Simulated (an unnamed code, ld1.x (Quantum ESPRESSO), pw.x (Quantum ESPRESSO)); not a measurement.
pw.x on fcc Re: one setting changed

Potential: norm-conserving Troullier–Martins (Kleinman–Bylander form), ld1.x (Quantum ESPRESSO) 7.5, LDA (PW92); core [Xe] 4f14, reference 5d5 6s0.5 6p0; waves: 6p (bound, empty): rc 2.80 bohr; 5d (bound): rc 1.55 bohr; 6s (bound): rc 2.60 bohr; local part: the s channel; core correction: none.

The reference run (k-mesh 15³, cutoffs 70/280 Ry, Fermi–Dirac 0.01 Ry, mixing_beta 0.4, conv_thr 1e-9, no spin) gives -0.68 GPa at 14.368 Å³/atom, where all-electron LAPW gives 0.76 GPa. This run, with its own iteration cap, changes smearing to fermi, a wrong or extreme entry chosen on purpose.

```
&control
  calculation='scf', prefix='x', pseudo_dir='./', outdir='./tmp', tstress=.true., disk_io='none'
/
&system
  ibrav=0, nat=1, ntyp=1, ecutwfc=70, ecutrho=280, nbnd=11,
  occupations='smearing', smearing='fermi', degauss=0.01
/
&electrons
  conv_thr=1e-09, mixing_beta=0.4, electron_maxstep=70
/
ATOMIC_SPECIES
Re 1.0 Re.UPF
CELL_PARAMETERS angstrom
  0.00000000 1.92954735 1.92954735
  1.92954735 0.00000000 1.92954735
  1.92954735 1.92954735 0.00000000
ATOMIC_POSITIONS crystal
Re 0.0000 0.0000 0.0000
K_POINTS automatic
15 15 15 0 0 0
```

```bash
pw.x < Re.scf.in > Re.scf.out
```

Question: How does the run end?

Answer: It stops with "set_occupations: smearing fermi unknown".

```
Error in routine  set_occupations (1):
      smearing fermi unknown
```

One of the runs behind this took 2.1 s of wall time on one thread of Arm Neoverse V1. The host was shared, so the time is rough.
